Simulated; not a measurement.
Level of theory: DFT PBE, scalar-relativistic, plane waves, PAW. All cells share a 420 eV cutoff and Γ-centred k meshes spaced at most about 0.3 Å⁻¹ (2π included). No spin polarisation in the final relaxations.

These are static total energies at zero pressure. Both are relaxed sheets, periodic along a and b.

Compare these two cells of AlP, each relaxed at this level.

A.

```cif
data_structure
_symmetry_space_group_name_H-M 'P 1'
_symmetry_Int_Tables_number 1
_cell_length_a 3.9319
_cell_length_b 3.9319
_cell_length_c 30.4294
_cell_angle_alpha 90.000
_cell_angle_beta 90.000
_cell_angle_gamma 120.000
_cell_volume 407.40
loop_
_atom_site_label
_atom_site_type_symbol
_atom_site_fract_x
_atom_site_fract_y
_atom_site_fract_z
_atom_site_occupancy
Al1 Al 0.33333 0.66667 0.32648 1
Al2 Al 0.66667 0.33333 0.26505 1
P1 P 0.33333 0.66667 0.24316 1
P2 P 0.66667 0.33333 0.34837 1
```

B.

```cif
data_structure
_symmetry_space_group_name_H-M 'P 1'
_symmetry_Int_Tables_number 1
_cell_length_a 3.9397
_cell_length_b 3.9397
_cell_length_c 26.4049
_cell_angle_alpha 90.000
_cell_angle_beta 90.000
_cell_angle_gamma 120.000
_cell_volume 354.94
loop_
_atom_site_label
_atom_site_type_symbol
_atom_site_fract_x
_atom_site_fract_y
_atom_site_fract_z
_atom_site_occupancy
Al1 Al 0.66667 0.33333 0.30311 1
P1 P 0.33333 0.66667 0.30284 1
```

Problem. Which form is favoured at zero pressure, and by what margin per atom?

Solution. A is lower, by 0.32 eV/atom. A has layer group p-3m1 (No. 72), 3.3 Å²/atom and a gap of 1.67 eV on its mesh; B has layer group p-6m2 (No. 78), 6.7 Å²/atom and a gap of 2.32 eV. Counting P atoms around Al (those within 1.25 times the shortest such distance or 1.15 times the sum of covalent radii), A has Al 4 and B has Al 3. In A, Al at height 2.54 Å has 4 P at 2.37–2.54 Å; P at height 0.00 Å has 4 Al at 2.37–2.54 Å. In B, Al at height 0.01 Å has 3 P at 2.27 Å; P at height 0.00 Å has 3 Al at 2.27 Å. Both come from invented guesses.

Kohn–Sham gaps at this level usually fall short of measured ones. Cells relaxed within their symmetry can be saddle points; a later kick test found a lower structure for AlP p-6m2.

Of two of the runs behind this (PBE cell relaxation; inputs of 2 to 4 atoms), the shorter needed 20 s of wall time and the longer 29 s, on one thread of Intel Xeon Platinum 8488C (Sapphire Rapids). Launch command: `dft run input.yaml --threads 1 --pin off --max-ram 2048MiB --backend cpu --events-out ev --progress --plain --runs-dir out`. The hosts were shared with other jobs. The program was a development build.
